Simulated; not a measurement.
## Two states of ZnCoSi$_{2}$Ag$_{4}$O$_{8}$

```
CELL_PARAMETERS angstrom
6.74232 -0.02644 -0.00602
-0.02084 5.32109 0.00631
0.03538 0.00607 5.26698
ATOMIC_POSITIONS crystal
Co 0.99621 0.18832 0.99381
Zn 0.49478 0.81242 0.48714
Si 0.24198 0.68499 0.00768
Si 0.75034 0.29774 0.51631
O 0.70956 0.58685 0.41514
O 0.20858 0.42221 0.94268
Ag 0.49511 0.21068 0.97228
Ag 0.98312 0.80090 0.49425
O 0.31032 0.71366 0.32039
O 0.79882 0.28964 0.80675
Ag 0.73897 0.70464 0.00201
Ag 0.24469 0.28375 0.52520
O 0.94372 0.20741 0.32029
O 0.44159 0.77791 0.86670
O 0.58085 0.15390 0.44461
O 0.05543 0.84298 0.92540
```

Level: PBE; 420 eV; 3×4×4 (shifted by 0, 0.5, 0 steps) mesh; fermi-dirac occupations (width 0.04 eV); the program, fixed geometry. The cell carries a charge of -1 e on a uniform background.

State A: no moments (no spin polarisation). State B: Co1 up (collinear spin).

Compare the two self-consistent states.

State B is lower by 96.1 meV an atom at zero smearing; in free energy at this smearing B lies -93.3 meV an atom from A.

| state | free energy (meV/atom) | largest moment in a small sphere (μB) | net moment (μB/cell) | gap on mesh (eV) | pressure (GPa) | largest force (eV/Å) |
| --- | --- | --- | --- | --- | --- | --- |
| A | 93.3 | 0.00 | 0.00 | metal | n/a | 11.22 |
| B | 0.0 | 2.11 | 2.92 | metal | n/a | 11.17 |

Origin: a cell with a point defect, so it need not be a known compound. Caveats: semilocal functionals often miss the gap of such magnets; the k mesh is coarse if the cell is a metal; atoms or cell far from equilibrium; charged cell with a uniform background.

Time and hardware: of two timed runs behind this (inputs of 16 atoms), the shorter took 2.1 min of wall time and the longer 3 min, on 2 threads (processor not recorded). The program was a development build.
